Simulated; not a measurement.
Na started on a Mg site in zincblende MgSe, 64 atoms, charge −1

All numbers come from an electronic-structure code (PAW, plane waves, no spin–orbit coupling) at the single k point (¼, ¼, ¼) without its symmetry partners. The atoms were relaxed with PBEsol in a fixed cell; other functionals are single points on those atoms unless said otherwise. The valence top and gap of the host come from its small cell on a dense mesh, with the band extrema sought between the mesh points, lined up by the mean potential, HSE06 (atoms relaxed with HSE06) gap 3.64 eV. The charge correction uses an assumed dielectric constant of 8.

Relaxed structure:

```yaml
crystal:
  lattice:
    - [11.87386, 0.00000, 0.00000]
    - [0.00000, 11.87386, 0.00000]
    - [0.00000, 0.00000, 11.87386]
  atoms:
    - { symbol: Mg, position: [0.00019, 0.99979, 0.00007] }
    - { symbol: Mg, position: [0.00020, 0.99969, 0.50010] }
    - { symbol: Mg, position: [0.00026, 0.49982, 0.00002] }
    - { symbol: Mg, position: [0.00019, 0.49980, 0.50006] }
    - { symbol: Mg, position: [0.50028, 0.99974, 0.00002] }
    - { symbol: Mg, position: [0.50021, 0.99982, 0.50007] }
    - { symbol: Mg, position: [0.50019, 0.49981, 0.00010] }
    - { symbol: Mg, position: [0.25038, 0.24990, 0.00008] }
    - { symbol: Mg, position: [0.24945, 0.24910, 0.50230] }
    - { symbol: Mg, position: [0.25029, 0.74972, 0.00002] }
    - { symbol: Mg, position: [0.24960, 0.75042, 0.49787] }
    - { symbol: Mg, position: [0.75009, 0.24985, 0.00012] }
    - { symbol: Mg, position: [0.75095, 0.24907, 0.49792] }
    - { symbol: Mg, position: [0.75009, 0.74965, 0.00000] }
    - { symbol: Mg, position: [0.75076, 0.75039, 0.50212] }
    - { symbol: Mg, position: [0.25033, 0.99986, 0.25020] }
    - { symbol: Mg, position: [0.25028, 0.99973, 0.74995] }
    - { symbol: Mg, position: [0.24951, 0.50201, 0.24937] }
    - { symbol: Mg, position: [0.24952, 0.49762, 0.75071] }
    - { symbol: Mg, position: [0.75010, 0.99979, 0.25017] }
    - { symbol: Mg, position: [0.75003, 0.99972, 0.74989] }
    - { symbol: Mg, position: [0.75093, 0.49767, 0.24932] }
    - { symbol: Mg, position: [0.75083, 0.50183, 0.75071] }
    - { symbol: Mg, position: [0.00021, 0.24993, 0.25020] }
    - { symbol: Mg, position: [0.00019, 0.24983, 0.75001] }
    - { symbol: Mg, position: [0.00022, 0.74972, 0.25016] }
    - { symbol: Mg, position: [0.00012, 0.74962, 0.74989] }
    - { symbol: Mg, position: [0.50237, 0.24910, 0.24941] }
    - { symbol: Mg, position: [0.49802, 0.24910, 0.75080] }
    - { symbol: Mg, position: [0.49797, 0.75050, 0.24937] }
    - { symbol: Mg, position: [0.50229, 0.75035, 0.75065] }
    - { symbol: Na, position: [0.50028, 0.49956, 0.49996] }
    - { symbol: Se, position: [0.12514, 0.12475, 0.12498] }
    - { symbol: Se, position: [0.12349, 0.12306, 0.62581] }
    - { symbol: Se, position: [0.12353, 0.62554, 0.12340] }
    - { symbol: Se, position: [0.12520, 0.62516, 0.62541] }
    - { symbol: Se, position: [0.62589, 0.12307, 0.12339] }
    - { symbol: Se, position: [0.62554, 0.12482, 0.62541] }
    - { symbol: Se, position: [0.62556, 0.62518, 0.12505] }
    - { symbol: Se, position: [0.63371, 0.63322, 0.63355] }
    - { symbol: Se, position: [0.37495, 0.37452, 0.12509] }
    - { symbol: Se, position: [0.36680, 0.36634, 0.63357] }
    - { symbol: Se, position: [0.37454, 0.87657, 0.12338] }
    - { symbol: Se, position: [0.37489, 0.87492, 0.62539] }
    - { symbol: Se, position: [0.87699, 0.37418, 0.12335] }
    - { symbol: Se, position: [0.87537, 0.37445, 0.62542] }
    - { symbol: Se, position: [0.87530, 0.87490, 0.12496] }
    - { symbol: Se, position: [0.87683, 0.87643, 0.62570] }
    - { symbol: Se, position: [0.37492, 0.12481, 0.37485] }
    - { symbol: Se, position: [0.37457, 0.12308, 0.87681] }
    - { symbol: Se, position: [0.36688, 0.63320, 0.36668] }
    - { symbol: Se, position: [0.37486, 0.62514, 0.87518] }
    - { symbol: Se, position: [0.87701, 0.12308, 0.37445] }
    - { symbol: Se, position: [0.87529, 0.12464, 0.87518] }
    - { symbol: Se, position: [0.87533, 0.62515, 0.37472] }
    - { symbol: Se, position: [0.87687, 0.62541, 0.87673] }
    - { symbol: Se, position: [0.12517, 0.37455, 0.37479] }
    - { symbol: Se, position: [0.12358, 0.37413, 0.87679] }
    - { symbol: Se, position: [0.12362, 0.87651, 0.37445] }
    - { symbol: Se, position: [0.12504, 0.87491, 0.87517] }
    - { symbol: Se, position: [0.63387, 0.36628, 0.36654] }
    - { symbol: Se, position: [0.62554, 0.37447, 0.87527] }
    - { symbol: Se, position: [0.62552, 0.87492, 0.37471] }
    - { symbol: Se, position: [0.62586, 0.87640, 0.87668] }
```

Chemical potentials μ are those of reference phases of the elements at zero temperature by the same functional (the usual solids, diamond for C, grey Sn, and the molecules H2, N2, O2, F2, Cl2, Br2 and S8).

```csv
functional,E(defect) − E(host) − Σ nμ + q·E_VBM (eV),monopole (eV),alignment (eV),formation energy at E_F = VBM (eV),moment (μB),"wall time, shared host"
HSE06 (atoms relaxed with HSE06),3.10,0.22,0.04,3.36,0 (no spin),73 s on NVIDIA GB300 (relaxation)
```

Task: How does the monopole term follow by hand for this cubic cell?

Result: q²·α·e²/(4πε₀)/(2εL) with the Madelung constant α = 2.837 and e²/4πε₀ = 14.40 eV·Å: 1 × 2.837 × 14.40 / (2 × 8 × 11.874) = 0.22 eV.

HSE06 (atoms relaxed with HSE06) one-electron levels near the gap (the ten most localised at most), from the host's valence top, not corrected for the charge's images:

| level (eV) | spin | filling | atoms sharing it | element of the atom with most weight |
| --- | --- | --- | --- | --- |
| -0.26 | both | 2.00 | 28.1 | spread |
| -0.26 | both | 2.00 | 28.1 | spread |
| -0.23 | both | 2.00 | 36.2 | spread |
| -0.13 | both | 2.00 | 33.6 | spread |
| -0.13 | both | 2.00 | 33.7 | spread |
| 0.04 | both | 2.00 | 3.4 | Se |
| 0.21 | both | 2.00 | 6.2 | Se |
| 0.21 | both | 2.00 | 6.2 | Se |

All elements are taken at their own reference at once; growth conditions shift these energies, within the limits that competing phases set.

One k point and a cell of this size can leave errors of several tenths of an eV in such numbers.
